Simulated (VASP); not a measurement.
# TePt (F-43m) in VASP: notebook

One crystal, TePt, is run at these levels: PBEsol+U; tasks: single point.

All numbers are computed with VASP 6.6.1; they aren't measurements. Logs are shortened: lines on timing, memory, paths and dates and some standing lists are left out, and cuts for length are marked.

## (1) Starting point

Symmetry: F-43m, No. 216, cubic system. Conventional cell: a = 6.490 Å, b = 6.490 Å, c = 6.490 Å, α = 90.00°, β = 90.00°, γ = 90.00°. Pt (site symmetry -43m) has 4 Te at 2.81 Å as nearest neighbours. Around Te (site symmetry -43m) lie 4 Pt at 2.81 Å.

Measurements of this composition are mostly on another form, of space group No. 166.

## (2) Single point, PBEsol+U, collinear spin, ferromagnetic start

Input file INCAR:

```
PREC     = Accurate       # precision mode
ENCUT    = 520            # plane-wave cutoff, eV
EDIFF    = 1E-6           # SCF threshold, eV
ISMEAR   = 0              # smearing method
SIGMA    = 0.05           # smearing width, eV
LREAL    = F              # projectors in reciprocal space
LASPH    = T              # aspherical terms in the spheres
NELM     = 60             # most SCF steps
ALGO     = Normal         # electronic algorithm
ISIF     = 2              # what is computed and relaxed
LWAVE    = F              # write WAVECAR
LCHARG   = T              # write CHGCAR
ISPIN    = 2              # spin polarisation
MAGMOM   = 0.5 0          # initial moments
LORBIT   = 11             # projections on sites
LMAXMIX  = 4              # l up to which the mixer works
LDAU     = T              # DFT+U
LDAUTYPE = 2            
LDAUL    = 2 -1           # shell
LDAUU    = 7 0            # U, eV
LDAUJ    = 0 0          
LDAUPRINT= 1            
GGA      = PS             # functional
LELF     = T              # ELF
LVHAR    = T
```

Input file KPOINTS:

```
regular mesh
0
Gamma
  5 5 5
```

Input file POSCAR:

```
TePt
1.0
    0.0000000000      3.2450425500      3.2450425500
    3.2450425500      0.0000000000      3.2450425500
    3.2450425500      3.2450425500      0.0000000000
Pt Te
1 1
Direct
    0.0000000000      0.0000000000      0.0000000000
    0.2500000000      0.2500000000      0.2500000000
```

Potentials or basis: VASP PAW PBE potentials, release 64 (Pt, Te).

Command:

```
> cat potpaw_PBE.64/Pt/POTCAR potpaw_PBE.64/Te/POTCAR > POTCAR
> mpirun -np 1 vasp_std > vasp.out
```

OUTCAR:

```text
PREC = Accurate
   ENCUT = 520
   EDIFF = 1E-6
   ISMEAR = 0
   LREAL = F
   LASPH = T
   NELM = 60
   ISIF = 2
   ISPIN = 2
   LORBIT = 11
   GGA = PS

 ion  position               nearest neighbor table
   1  0.000  0.000  0.000-   2 2.81   2 2.81   2 2.81   2 2.81
   2  0.250  0.250  0.250-   1 2.81   1 2.81   1 2.81   1 2.81

  LATTYP: Found a face centered cubic cell.
 ALAT       =     6.4900851000

  Lattice vectors:

 A1 = (   0.0000000000,   3.2450425500,   3.2450425500)
 A2 = (   3.2450425500,   0.0000000000,   3.2450425500)
 A3 = (   3.2450425500,   3.2450425500,   0.0000000000)

Analysis of symmetry for initial positions (statically):
=====================================================================
 Subroutine PRICEL returns:
 Original cell was already a primitive cell.

 Routine SETGRP: Setting up the symmetry group for a
 face centered cubic supercell.

 Subroutine GETGRP returns: Found 24 space group operations
 (whereof 24 operations were pure point group operations)
 out of a pool of 48 trial point group operations.

The static configuration has the point symmetry T_d .

Analysis of symmetry for dynamics (positions and initial velocities):
=====================================================================
 Subroutine PRICEL returns:
 Original cell was already a primitive cell.

 Routine SETGRP: Setting up the symmetry group for a
 face centered cubic supercell.

 Subroutine GETGRP returns: Found 24 space group operations
 (whereof 24 operations were pure point group operations)
 out of a pool of 48 trial point group operations.

The dynamic configuration has the point symmetry T_d .

Analysis of structural, dynamic, and magnetic symmetry:
=====================================================================
 Subroutine PRICEL returns:
 Original cell was already a primitive cell.

 Routine SETGRP: Setting up the symmetry group for a
 face centered cubic supercell.

 Subroutine GETGRP returns: Found 24 space group operations
 (whereof 24 operations were pure point group operations)
 out of a pool of 48 trial point group operations.

The overall configuration has the point symmetry T_d .

 Subroutine INISYM returns: Found 24 space group operations
 (whereof 24 operations are pure point group operations),
 and found     1 'primitive' translations

----------------------------------------------------------------------------------------

                                     Primitive cell

  volume of cell :      68.3426

  direct lattice vectors                    reciprocal lattice vectors
     0.000000000  3.245042550  3.245042550    -0.154081185  0.154081185  0.154081185
     3.245042550  0.000000000  3.245042550     0.154081185 -0.154081185  0.154081185
     3.245042550  3.245042550  0.000000000     0.154081185  0.154081185 -0.154081185

  length of vectors
     4.589183185  4.589183185  4.589183185     0.266876440  0.266876440  0.266876440

  position of ions in fractional coordinates (direct lattice)
     0.000000000  0.000000000  0.000000000
     0.250000000  0.250000000  0.250000000

  ion indices of the primitive-cell ions
   primitive index   ion index
                 1           1
                 2           2

----------------------------------------------------------------------------------------

 KPOINTS: regular mesh

Automatic generation of k-mesh.
 Grid dimensions read from file:
 generate k-points for:    5    5    5

 Generating k-lattice:

  Cartesian coordinates                     Fractional coordinates (reciprocal lattice)
    -0.030816237  0.030816237  0.030816237     0.200000000  0.000000000  0.000000000
     0.030816237 -0.030816237  0.030816237     0.000000000  0.200000000  0.000000000
[... 81 lines left out ...]
  volume of cell :       68.34
 maximum number of plane-waves:      1851
 NGX is ok and might be reduce to    36
   NGX = 17   NGY = 17   NGZ = 17

atom =   1  type =  1  l = 2

 onsite density matrix

spin component  1

  0.8676 -0.0000  0.0000  0.0000  0.0000
 -0.0000  0.8676  0.0000 -0.0000 -0.0000
  0.0000  0.0000  0.9324 -0.0000 -0.0000
  0.0000 -0.0000 -0.0000  0.8676 -0.0000
  0.0000 -0.0000 -0.0000 -0.0000  0.9324

spin component  2

  0.8603 -0.0000  0.0000  0.0000  0.0000
 -0.0000  0.8603  0.0000 -0.0000 -0.0000
  0.0000  0.0000  0.9302 -0.0000 -0.0000
  0.0000 -0.0000 -0.0000  0.8603 -0.0000
  0.0000 -0.0000 -0.0000 -0.0000  0.9302

 occupancies and eigenvectors

  o =  0.8603  v =  0.0000  0.0000  0.0000  0.0000  0.0000  0.0000 -0.9648  0.0000  0.2631  0.0000      0.0000  0.0000  0.0000  0.0000  0.0000  0.0000  0.0000  0.0000  0.0000  0.0000
  o =  0.8603  v =  0.0000  0.0000  0.0000  0.0000  0.0000  1.0000  0.0000  0.0000  0.0000  0.0000      0.0000  0.0000  0.0000  0.0000  0.0000  0.0000  0.0000  0.0000  0.0000  0.0000
  o =  0.8603  v =  0.0000  0.0000  0.0000  0.0000  0.0000  0.0000  0.2631  0.0000  0.9648 -0.0000      0.0000  0.0000  0.0000  0.0000  0.0000  0.0000  0.0000  0.0000  0.0000  0.0000
  o =  0.8676  v =  0.0000  0.9531  0.0000 -0.3028  0.0000  0.0000  0.0000  0.0000  0.0000  0.0000      0.0000  0.0000  0.0000  0.0000  0.0000  0.0000  0.0000  0.0000  0.0000  0.0000
  o =  0.8676  v =  0.0000  0.3028 -0.0000  0.9531  0.0000  0.0000  0.0000  0.0000  0.0000  0.0000      0.0000  0.0000  0.0000  0.0000  0.0000  0.0000  0.0000  0.0000  0.0000  0.0000
  o =  0.8676  v =  1.0000  0.0000  0.0000  0.0000  0.0000  0.0000  0.0000  0.0000  0.0000  0.0000      0.0000  0.0000  0.0000  0.0000  0.0000  0.0000  0.0000  0.0000  0.0000  0.0000
  o =  0.9302  v =  0.0000  0.0000  0.0000  0.0000  0.0000  0.0000 -0.0000 -0.1049  0.0000 -0.9945      0.0000  0.0000  0.0000  0.0000  0.0000  0.0000  0.0000  0.0000  0.0000  0.0000
  o =  0.9302  v =  0.0000  0.0000  0.0000  0.0000  0.0000  0.0000  0.0000  0.9945 -0.0000 -0.1049      0.0000  0.0000  0.0000  0.0000  0.0000  0.0000  0.0000  0.0000  0.0000  0.0000
  o =  0.9324  v =  0.0000  0.0000 -0.6500 -0.0000 -0.7599  0.0000  0.0000  0.0000  0.0000  0.0000      0.0000  0.0000  0.0000  0.0000  0.0000  0.0000  0.0000  0.0000  0.0000  0.0000
  o =  0.9324  v =  0.0000 -0.0000 -0.7599 -0.0000  0.6500  0.0000  0.0000  0.0000  0.0000  0.0000      0.0000  0.0000  0.0000  0.0000  0.0000  0.0000  0.0000  0.0000  0.0000  0.0000

 number of electron      16.0000001 magnetization       0.0529547

 Free energy of the ion-electron system (eV)
  ---------------------------------------------------
  ext. energy  EPLUGINS =         0.00000000
  ---------------------------------------------------
  free energy    TOTEN  =        -5.22958976 eV

  energy without entropy =       -5.22528113  energy(sigma->0) =       -5.22743544

 E-fermi :   2.9517     XC(G=0):  -8.8317

 val. band max:        2.9002595276   @ k =   0.2000   0.2000   0.0000
 cond. band min:       2.9615075065   @ k =   0.4000   0.2000   0.0000
 fundamental gap:      0.0612479790
 Fermi energy:         2.9516842993

 spin component 1

 k-point     1 :       0.0000    0.0000    0.0000
  band No.  band energies     occupation
      1      -8.3272      1.00000
      2      -1.1984      1.00000
      3      -1.1984      1.00000
      4      -1.1984      1.00000
      5      -0.2144      1.00000
      6      -0.2144      1.00000
      7       4.5662      0.00000
      8       4.6521      0.00000
      9       4.6521      0.00000
     10       4.6521      0.00000
     11       9.1787      0.00000
     12       9.1787      0.00000
[... 121 lines left out ...]
 k-point    10 :      -0.4000    0.4000    0.2000
  band No.  band energies     occupation
      1      -7.8123      1.00000
      2      -1.2093      1.00000
      3      -0.8744      1.00000
      4      -0.5370      1.00000
      5      -0.0964      1.00000
      6       0.0341      1.00000
      7       0.9139      1.00000
      8       1.8356      1.00000
      9       2.6281      1.00000
     10       7.8006      0.00000
     11       8.7322      0.00000
     12       9.5438      0.00000
 Fermi energy:         2.9516842993

 spin component 2

 k-point     1 :       0.0000    0.0000    0.0000
  band No.  band energies     occupation
      1      -8.3127      1.00000
      2      -1.1474      1.00000
      3      -1.1474      1.00000
      4      -1.1474      1.00000
      5      -0.1874      1.00000
      6      -0.1874      1.00000
      7       4.5791      0.00000
      8       4.6871      0.00000
      9       4.6871      0.00000
     10       4.6871      0.00000
     11       9.1910      0.00000
     12       9.1910      0.00000
[... 121 lines left out ...]
 k-point    10 :      -0.4000    0.4000    0.2000
  band No.  band energies     occupation
      1      -7.7951      1.00000
      2      -1.1830      1.00000
      3      -0.8413      1.00000
      4      -0.4899      1.00000
      5      -0.0562      1.00000
      6       0.0705      1.00000
      7       0.9694      1.00000
      8       1.8624      1.00000
      9       2.6567      1.00000
     10       7.8173      0.00000
     11       8.7493      0.00000
     12       9.5593      0.00000

------------------------ aborting loop because EDIFF is reached ----------------------------------------

  FORCE on cell =-STRESS in cart. coord.  units (eV):
  Direction    XX          YY          ZZ          XY          YZ          ZX
  --------------------------------------------------------------------------------------
  -------------------------------------------------------------------------------------
  Total       -6.0992859     -6.0992859     -6.0992859     -0.0000000     -0.0000000      0.0000000
  in kB     -142.9876043   -142.9876043   -142.9876043     -0.0000000     -0.0000000      0.0000000
  external PRESSURE =    -142.9876043 kB  Pullay stress =       0.0000000 kB

 VOLUME and BASIS-vectors are now :
 -----------------------------------------------------------------------------
  energy-cutoff  :      520.00
  volume of cell :       68.34
      direct lattice vectors                 reciprocal lattice vectors
     0.000000000  3.245042550  3.245042550    -0.154081185  0.154081185  0.154081185
     3.245042550  0.000000000  3.245042550     0.154081185 -0.154081185  0.154081185
     3.245042550  3.245042550  0.000000000     0.154081185  0.154081185 -0.154081185

 POSITION                                       TOTAL-FORCE (eV/Angst)
 -----------------------------------------------------------------------------------
      0.00000      0.00000      0.00000         0.000000      0.000000      0.000000
      1.62252      1.62252      1.62252        -0.000000     -0.000000     -0.000000
 -----------------------------------------------------------------------------------
    total drift:                               -0.000000     -0.000000     -0.000000

  FREE ENERGIE OF THE ION-ELECTRON SYSTEM (eV)
  ---------------------------------------------------
  free  energy   TOTEN  =        -5.2295897554 eV

  energy  without entropy=       -5.2252811257  energy(sigma->0) =       -5.22743544

 total charge

# of ion       s       p       d       tot
------------------------------------------
    1        0.505   0.244   8.839   9.589
    2        1.397   1.702   0.048   3.148
--------------------------------------------------
tot          1.903   1.947   8.888  12.737

 magnetization (x)

# of ion       s       p       d       tot
------------------------------------------
    1        0.002   0.002   0.026   0.030
    2        0.001   0.011   0.000   0.013
--------------------------------------------------
tot          0.003   0.014   0.026   0.043
```

Run time: 14 s. Hardware: 1 thread of Intel Xeon 6975P-C (Granite Rapids), shared host; peak memory 0.23 GiB.

Results:

- Free energy: -5.2296 eV
- Pressure: -14.3 GPa
- Band gap on the k mesh: none (metal or under the smearing width)
- Net moment: 0.05 μB per cell
- Site moments: Pt +0.03; Te +0.01 μB
- Valence electrons inside the program's atomic spheres: Pt 9.59; Te 3.15

Eigenvalues of the final occupation matrices:
```
    site  spin  trace               eigenvalues
site 1 d     1   4.47  0.87 0.87 0.87 0.93 0.93
site 1 d     2   4.44  0.86 0.86 0.86 0.93 0.93
```

Caveat: the PAW data sets were made with another functional, which shifts forces and pressure a little; the U is typed as a test and isn't derived for this compound.

## (3) Single point, PBEsol+U, collinear spin, ferromagnetic start

Input file INCAR:

```
ALGO = Fast ; EDIFF = 1E-6
ENCUT = 520 ; GGA = PS
ISIF = 2 ; ISMEAR = 0
ISPIN = 2 ; LASPH = True
LCHARG = False ; LDAU = True
LDAUJ = 0 0 ; LDAUL = 2 -1
LDAUPRINT = 1 ; LDAUTYPE = 2
LDAUU = 7 0 ; LMAXMIX = 4
LORBIT = 11 ; LREAL = False
LWAVE = False ; MAGMOM = 0.5 0
NBANDS = 19 ; NELM = 60
PREC = Accurate ; SIGMA = 0.05
```

Input file KPOINTS:

```
k-points
0
Gamma
  5 5 5
```

POSCAR is that of step 2.

Potentials or basis: VASP PAW PBE potentials, release 64 (Pt, Te).

Command:

```
> cat potpaw_PBE.64/Pt/POTCAR potpaw_PBE.64/Te/POTCAR > POTCAR
> mpirun -np 1 vasp_std > vasp.out
```

Run time: 16 s. Hardware: 1 thread of Intel Xeon 6975P-C (Granite Rapids), shared host; peak memory 0.23 GiB.

It converged, with:

| Quantity | Value |
| --- | --- |
| Free energy | -5.2296 eV |
| Pressure | -14.3 GPa |
| Band gap on the k mesh | none (metal or under the smearing width) |
| Net moment | 0.06 μB per cell |
| Site moments | Pt +0.03; Te +0.01 μB |
| Valence electrons inside the program's atomic spheres | Pt 9.59; Te 3.15 |

Levels at points of the mesh, in eV from the Fermi level:
Spin up:
```tsv
k point	band 3	band 4	band 5	band 6	band 7	band 8	band 9	band 10	band 11	band 12
(0.00, 0.00, 0.00)	-4.15	-4.15	-3.17	-3.17	1.61	1.70	1.70	1.70	6.23	6.23
```
Spin down:
```
           k point  band 3  band 4  band 5  band 6  band 7  band 8  band 9  band 10  band 11  band 12
(0.00, 0.00, 0.00)   -4.10   -4.10   -3.14   -3.14    1.63    1.74    1.74     1.74     6.24     6.24
```

Eigenvalues of the final occupation matrices:
```
    site  spin  trace               eigenvalues
site 1 d     1   4.47  0.87 0.87 0.87 0.93 0.93
site 1 d     2   4.44  0.86 0.86 0.86 0.93 0.93
```

Caveat: the PAW data sets were made with another functional, which shifts forces and pressure a little; the U is typed as a test and isn't derived for this compound.

## (4) The reference run

An earlier run on the cell as given: functional PBE; potentials or basis VASP PAW PBE potentials, release 64 (Pt, Te); cutoff 520 eV; k mesh 7 × 7 × 7; occupations fermi-dirac, width 0.05 eV; no spin polarisation.

- Pressure: -10.6 GPa
- Band gap on the k mesh: none (metal or under the smearing width)
